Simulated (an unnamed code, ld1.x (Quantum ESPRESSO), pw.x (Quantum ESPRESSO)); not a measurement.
# Equation-of-state test of one PAW potential (Al)

* Element: Al (Z = 13)
* Generator: ld1.x (Quantum ESPRESSO) 7.5
* Type: PAW
* Functional: PBE
* Relativity: scalar-relativistic
* Frozen core: [Ne]
* Valence charge: 3
* Reference configuration: 3s1 3p0 (charge +2)
* Partial waves: 3s (bound): rcut 1.60, rcutus 2.05 bohr; 3s channel at 3 Ry: rcut 1.60, rcutus 2.05 bohr; 3p (bound, empty): rcut 1.95, rcutus 2.20 bohr; 3p channel at -0.75 Ry: rcut 1.95, rcutus 2.20 bohr; 3d channel at 0.05 Ry: rcut 1.85, rcutus 2.15 bohr; 3d channel at 1.95 Ry: rcut 1.85, rcutus 2.15 bohr
* Local potential: all-electron potential smoothed inside 1.70 bohr (lloc = -1)
* Core correction: Bessel-smoothed model core inside 1.00 bohr
* Augmentation charge: PSQ, radius 1.80 bohr

Crystal test: fcc Al in pw.x 7.5, no spin, 14³ k-points, Fermi–Dirac smearing 0.01 Ry, cutoffs 40/320 Ry. The reference is all-electron LAPW (unnamed code) with the same functional, mesh and smearing; V0 and B0 come from Birch–Murnaghan fits to the pressures at five volumes. Errors are pseudo minus all-electron; Δ is the rms difference of the E(V) curves that follow from these fits, minima aligned, over ±6 % about the mean V0. Mesh and smearing are coarse, so the numbers serve the comparison and aren't converged zero-temperature values; the lattice is a test structure that the element need not adopt.

All-electron: a0 = 4.040 Å (V0 = 16.49 Å³/atom), B0 = 76.6 GPa.

Question: How far does the potential miss the all-electron equation of state?

Answer: mean pressure error (GPa): +0.32; a0 (Å): 4.046; a0 error (%): +0.14; B0 error (%): +0.2; Δ (meV/atom): 1.2.

```tsv
V (Å³/atom)	P all-electron (GPa)	P pseudo (GPa)
15.701	4.22	4.63
16.114	1.87	2.23
16.527	-0.17	0.15
16.940	-1.94	-1.66
17.353	-3.46	-3.22
```

Question: At the middle volume, how do free energy and pressure move when the wave cutoff is lowered (ecutrho held at 320 Ry)?

Answer:

| cutoff (Ry) | shift of F (meV/atom) | shift of P (GPa) |
| --- | --- | --- |
| 18 | +4.3 | -0.12 |
| 24 | +2.1 | +0.01 |
| 32 | +0.7 | -0.03 |

The run at the middle volume (104 k-points, 8 iterations) took about 8.7 s on one core of a shared host (Neoverse-V1, 32 threads, 247 GiB, load 20).
